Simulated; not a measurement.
## Is this LaC2 structure a true minimum?

The cell was reached from a generator's guess, though it ends in a space group that the Crystallography Open Database lists for this formula.

Computed with DFT PBE, scalar-relativistic, plane waves, PAW. Cutoff 420 eV; k points 16×16×16 on the computed 3-atom cell (Γ-centred); Gaussian smearing, width 0.10 eV; no spin polarisation.

The cell below (3 atoms, space group I4/mmm (No. 139)) is relaxed within its symmetry.

```yaml
crystal:
  lattice:
    - [-1.97536, 1.97536, 3.28811]
    - [1.97536, -1.97536, 3.28811]
    - [1.97536, 1.97536, -3.28811]
  atoms:
    - { symbol: La, position: [0.00000, 0.00000, 0.00000] }
    - { symbol: C, position: [0.40156, 0.40156, 0.00000] }
    - { symbol: C, position: [0.59844, 0.59844, 0.00000] }
```

For the test a repeat of it with 6 atoms (edges 4.31, 4.31, 5.59 Å) was strained at random (σ = 1.5 % a component), the atoms were moved at random (σ = 0.05 Å), and all was relaxed again on a coarse 6×6×4 mesh (in the run’s order of axes) with 0.20 eV smearing, with no symmetry imposed.

An odd number of electrons in the primitive cell allows no gap without spin; a larger cell or a magnetic state could open one. The cell is a metal run without spin; a magnetic state may lie lower.

Q: What happens?

A: It returns, within 1 meV/atom of the unmoved cell on that mesh and with the same symmetry when read at 0.1 Å (C2/m at 0.01 Å, so small strains and shifts remain). So it is stable against the distortions that fit this cell and that this random move excites. Modes that don't fit the cell aren't tested.

Wall-clock times, where recorded: PBE single point (6 atoms), 6.7 s; PBE cell relaxation (2 runs, 3 to 6 atoms), 66 s to 3.2 min each. They ran on one thread of Arm Neoverse V1. Launch command: `dft run input.yaml --threads 1 --pin off --max-ram 2048MiB --backend cpu --events-out ev --progress --plain --runs-dir out`. The times give a sense of scale, and aren't a controlled comparison. The hosts were shared, so the times are rough. The program was a development build.
